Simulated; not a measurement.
ThNCl (PbFCl-type structure)

Level of theory: DFT, r²SCAN, scalar-relativistic, no spin polarisation; plane waves to 500 eV with PAW datasets, Γ-centred 6×6×4 mesh, 0.05 eV Gaussian smearing. The datasets are the program's generated set soft_2.

```
CELL_PARAMETERS angstrom
4.08775 0.00000 0.00000
0.00000 4.08775 0.00000
0.00000 0.00000 7.01615
ATOMIC_POSITIONS crystal
Th 0.50000 0.00000 0.16451
Th 0.00000 0.50000 0.83549
N 0.00000 0.00000 0.00000
N 0.50000 0.50000 0.00000
Cl 0.50000 0.00000 0.62284
Cl 0.00000 0.50000 0.37716
```

The structure was built from a prototype; whether the compound forms in it isn't claimed.

The cell is relaxed to zero pressure at this level.

The cell has space group P4/nmm (read at 0.01 Å). In it the stress is 0.00, 0.00, -0.06, 0.00, 0.00, 0.00 GPa and the largest force component 0.002 eV/Å. Each change below starts from this cell, without further relaxation. Stress is in GPa, positive in compression, in the order xx, yy, zz, yz, xz, xy; energies are counted from the cell above.

Task: What happens when atom 3 (N) is moved by 0.08 Å along x?

Result: The energy changes by 35.3 meV per cell, and the force on it along the shift is -0.885 eV/Å (−F/u = 11.07 eV/Å²). Stress: 0.19, 0.10, 0.03, 0.00, -0.05, 0.00.
```tsv
atom	Fx (eV/Å)	Fy	Fz
Th1	0.246	0.000	0.062
Th2	0.224	0.000	0.013
N3	-0.885	0.000	-0.061
N4	0.344	0.000	-0.016
Cl5	0.041	0.000	0.002
Cl6	0.030	0.000	0.001
```
In a harmonic crystal the energy would rise by −½F·u = ½ × 11.07 × 0.08² eV = 35.4 meV, which matches.

Task: What stress follows from an engineering strain of 3 % in yy, atoms carried along?

Result: -2.44, -5.76, -2.64, 0.00, 0.00, 0.00 GPa; the energy changes by 65.6 meV per cell. The gap on the mesh goes from 2.83 eV to 2.86 eV.
```tsv
atom	Fx (eV/Å)	Fy	Fz
Th1	0.000	0.000	-0.463
Th2	0.000	0.000	0.463
N3	0.000	0.000	-0.034
N4	0.000	0.000	0.034
Cl5	0.000	0.000	-0.039
Cl6	0.000	0.000	0.039
```
The change of the stress over the strain gives a clamped-atom stiffness of about 192 GPa for this component, a secant value that lies under the elastic constant in tension and over it in compression, by several per cent for each per cent of strain.
In a harmonic crystal the energy would rise by V(½Cε² − σ₀ε), with σ₀ the stress of the unstrained cell, = 63.2 meV, close to the run's value; the rest has the sign of the anharmonic part, which a secant stiffness overstates.

Task: All atoms and the cell are disturbed at random:
```xyz
6
Lattice="4.0581 0.0278 -0.0045 0.0278 4.0121 -0.0200 -0.0078 -0.0344 7.0851" Properties=species:S:1:pos:R:3 pbc="T T T"
Th    2.0354    0.0188    1.3143
Th    0.0186    1.6316    6.2118
N    -0.0942    0.0885   -0.0358
N     2.2287    2.3217   -0.1608
Cl    1.7903    0.0980    4.1079
Cl    0.1345    1.8324    2.6960
```
Give the energy change, the stress and the forces.

Result: 4784.1 meV per cell; stress 17.94, 30.79, 13.01, -15.31, -1.05, -1.06 GPa. The gap on the mesh goes from 2.83 eV to 2.27 eV.
| atom | Fx (eV/Å) | Fy | Fz |
| --- | --- | --- | --- |
| Th1 | 0.410 | -0.998 | -0.136 |
| Th2 | 2.743 | 11.409 | -10.990 |
| N3 | 0.548 | -9.119 | 7.452 |
| N4 | -3.701 | -1.657 | 3.619 |
| Cl5 | 1.127 | -0.760 | 1.469 |
| Cl6 | -1.127 | 1.126 | -1.414 |

Semilocal functionals underestimate band gaps, commonly by a third or more. No spin–orbit coupling, a notable omission for heavy elements.

Time and hardware: 4 timed runs behind this (r2SCAN single point; inputs of 6 atoms) took 5.1 to 15 s of wall time each, on 8 threads (processor not recorded). The program was a development build.
